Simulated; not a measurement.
²⁷Al NMR of the central transition in MgAl2S4

Cell: a COD entry, ions relaxed with PBE at fixed cell.

Space group Pnma (No. 62); a = 12.5110, b = 7.2200, c = 5.9210 Å.

| site | Wyckoff | site symmetry | x | y | z |
| --- | --- | --- | --- | --- | --- |
| Mg | 4c | .m. | 0.2653 | 0.2500 | 0.9986 |
| Al5 | 4c | .m. | 0.0851 | 0.2500 | 0.4097 |
| Al9 | 4a | -1 | 0.0000 | 0.0000 | 0.0000 |
| S13 | 8d | 1 | 0.1588 | 0.0037 | 0.2387 |
| S21 | 4c | .m. | 0.4251 | 0.2500 | 0.2712 |
| S25 | 4c | .m. | 0.0844 | 0.2500 | 0.7877 |

One atom of each set is listed.

Computed with an electronic-structure code: DFT, r2SCAN, plane waves and PAW, scalar-relativistic, 500 eV cutoff, Γ-centred 3×4×5 k-points, Fermi–Dirac smearing 0.02 eV.

²⁷Al has I = 5/2 and Q = 146.6 mb (Pyykkö 2018); at 23.5 T its Larmor frequency is ν₀ = 260.9 MHz. Only the quadrupole interaction is simulated: positions count from each site's isotropic chemical shift, and J coupling is left out, as are shift anisotropy and dipolar coupling, which fast spinning averages.

The Al sites: Al5 (4 atoms; 4 S at 2.24–2.27 Å); Al9 (4 atoms; 6 S at 2.44 Å).

Fitted components of the simulated spectrum:

```
component  |C_Q| (MHz)     η
        A         1.80  0.76
        B         3.20  0.39
```

**Question.** Which site most likely gives which component?

**Answer.** By the calculation, A is Al9, B is Al5. Like point charges on the first shell alone (each adding as 1/d³) would give the same order.

With these PAW files V_zz is typically within 2 to 3 % of all-electron values, but misses above 10 % occur on Al.

The run took 78 s of wall time (78 s of CPU time) and 2.2 GiB at its peak, on 1 thread of AMD EPYC 9R45 96-Core Processor (Zen 5) (x86_64; 4 cores open to the job, memory cap 3.0 GiB, no GPU), a shared host with a load of 0.6 a core.
